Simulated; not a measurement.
YOF, PbFCl type was put through the program (plane waves). The start is a rough guess from atomic radii.

Starting structure:
```
CELL_PARAMETERS angstrom
3.85000 0.00000 0.00000
0.00000 3.85000 0.00000
0.00000 0.00000 6.30000
ATOMIC_POSITIONS crystal
O 0.50000 0.50000 0.00000
O 0.00000 0.00000 0.00000
Y 0.50000 0.00000 0.80159
Y 0.00000 0.50000 0.19841
F 0.50000 0.00000 0.42857
F 0.00000 0.50000 0.57143
```

Main lines of the log:
```
Pseudopotential: O, paw, valence charge 6, recommended cutoff 420 eV (normal)
Pseudopotential: Y, paw, valence charge 11, recommended cutoff 420 eV (normal)
Pseudopotential: F, paw, valence charge 7, recommended cutoff 420 eV (normal)
Functional definition: PBE
Crystal: 6 atoms, lattice volume = 93.382 Å³
Basis set: ecut = 420 eV, 1845 PW (Γ)
Bands: 30, of which v1, the nominal top of the filled ones, is band 24 counted from 1 (23 counted from 0)
Symmetry: 16 space group operations
Space group: P4/nmm (ITA 129)
k-points: 30 of 144
preconditioner: auto → Resta (q_TF=auto, 2.442 Å⁻¹)  ε∞=3.5  [insulator: Δε(μ)=3.971 eV  σ=0.020 eV  ℏωp=25.5 eV]
relax step 1: F+E_penalty+E_count = -10460.37836302 eV  max|allowed force component| = 7.291e-1 eV/Å  Δτ_max = 0.0000 Å  P = -10.181 GPa  Ω = 93.382 Å³
relax step 2: F+E_penalty+E_count = -10460.90394814 eV  max|allowed force component| = 2.183e-1 eV/Å  Δτ_max = 0.0322 Å  P = -3.971 GPa  Ω = 88.255 Å³
relax step 3: F+E_penalty+E_count = -10461.13264562 eV  max|allowed force component| = 4.929e-1 eV/Å  Δτ_max = 0.0940 Å  P = -0.316 GPa  Ω = 84.015 Å³
relax step 4: F+E_penalty+E_count = -10461.17226925 eV  max|allowed force component| = 3.447e-2 eV/Å  Δτ_max = 0.0321 Å  P = +0.812 GPa  Ω = 84.111 Å³
relax step 5: F+E_penalty+E_count = -10461.17449038 eV  max|allowed force component| = 6.223e-2 eV/Å  Δτ_max = 0.0091 Å  P = -0.144 GPa  Ω = 84.869 Å³
relax step 6: F+E_penalty+E_count = -10461.17498098 eV  max|allowed force component| = 1.827e-2 eV/Å  Δτ_max = 0.0085 Å  P = +0.094 GPa  Ω = 84.923 Å³
relax step 7: F+E_penalty+E_count = -10461.17469274 eV  max|allowed force component| = 8.119e-4 eV/Å  Δτ_max = 0.0024 Å  P = -0.017 GPa  Ω = 85.020 Å³
relax step 8: F+E_penalty+E_count = -10461.17036258 eV  max|allowed force component| = 7.104e-4 eV/Å  Δτ_max = 0.0000 Å  P = -0.168 GPa  Ω = 85.020 Å³  (SCF on a basis re-selected at this cell)
relax step 9: F+E_penalty+E_count = -10461.17115905 eV  max|allowed force component| = 5.412e-3 eV/Å  Δτ_max = 0.0037 Å  P = +0.030 GPa  Ω = 84.927 Å³
relax step 10: F+E_penalty+E_count = -10461.17106166 eV  max|allowed force component| = 6.018e-3 eV/Å  Δτ_max = 0.0006 Å  P = +0.004 GPa  Ω = 84.957 Å³
relax step 11: F+E_penalty+E_count = -10461.17107537 eV  max|allowed force component| = 2.182e-5 eV/Å  Δτ_max = 0.0003 Å  P = -0.000 GPa  Ω = 84.954 Å³
relax step 12: F+E_penalty+E_count = -10461.17102265 eV  max|allowed force component| = 4.122e-5 eV/Å  Δτ_max = 0.0000 Å  P = -0.005 GPa  Ω = 84.954 Å³  (SCF on a basis re-selected at this cell)
SCF converged after 5 iterations
Free energy (F): -10461.171023 eV
Fermi energy:    9.566729 eV
--- Per-component energies (eV) ---
  E_band       = -251.035413
  E_kinetic    = 1378.293660
  E_local      = -2899.421802
  E_nonlocal   = 341.597612
  E_hartree    = 1017.760938
  E_xc         = -658.652445
  E_vxc        = -797.209866
  E_paw        = -6367.784910
  E_vpaw       = -309.825797
  E_ewald      = -3272.973113
--- Stress (GPa, compression-positive) ---
        0.010013       0.000000       0.000000
        0.000000       0.010013       0.000000
        0.000000       0.000000      -0.033700
  P = ⅓ Tr σ = -0.0046 GPa (-0.046 kbar)
--- Relaxed structure (10 steps of the walk, 10 accepted, 2 SCFs on fresh bases) ---
  F+E_penalty+E_count = -10461.17102265 eV   max|allowed force component| = 4.122e-5 eV/Å
  cell:  # Å, volume = 84.9535 Å³
    - [3.929720, 0.000000, 0.000000]
    - [0.000000, 3.929720, 0.000000]
    - [0.000000, 0.000000, 5.501207]
  atoms:
    - { symbol: O, position: [0.500000, 0.500000, 0.000000] }
    - { symbol: O, position: [0.000000, 0.000000, 0.000000] }
    - { symbol: Y, position: [0.500000, 0.000000, 0.806679] }
    - { symbol: Y, position: [0.000000, 0.500000, 0.193321] }
    - { symbol: F, position: [0.500000, 0.000000, 0.407763] }
    - { symbol: F, position: [0.000000, 0.500000, 0.592237] }
```

Problem. Reconstruct the input.

Solution.
```yaml
crystal:
  # lattice and atoms as above
kpoints:
  mp_grid: { grid: [6, 6, 4] }
hamiltonian:
  xc: pbe
scf:
  occupations: { method: fermi_dirac, width: 0.02 }
relax:
  f_tol: 0.005
  cell: {}
```
The relax steps with a changing cell volume need the relax block with cell. This is the file that was run; thresholds and some counts can't be read off the log exactly.

Command: `dft run input.yaml --threads 2 --pin off --max-ram 20275MiB --backend cpu --events-out ev --progress --plain --runs-dir out`. It took 18 s on 2 threads of AMD EPYC 7R13 Processor (Zen 3), with other jobs on the host, load about 3.5 per core; peak host memory 0.63 GiB.

Simulation only: spin-unpolarised, and no claim that this is the phase found in nature.
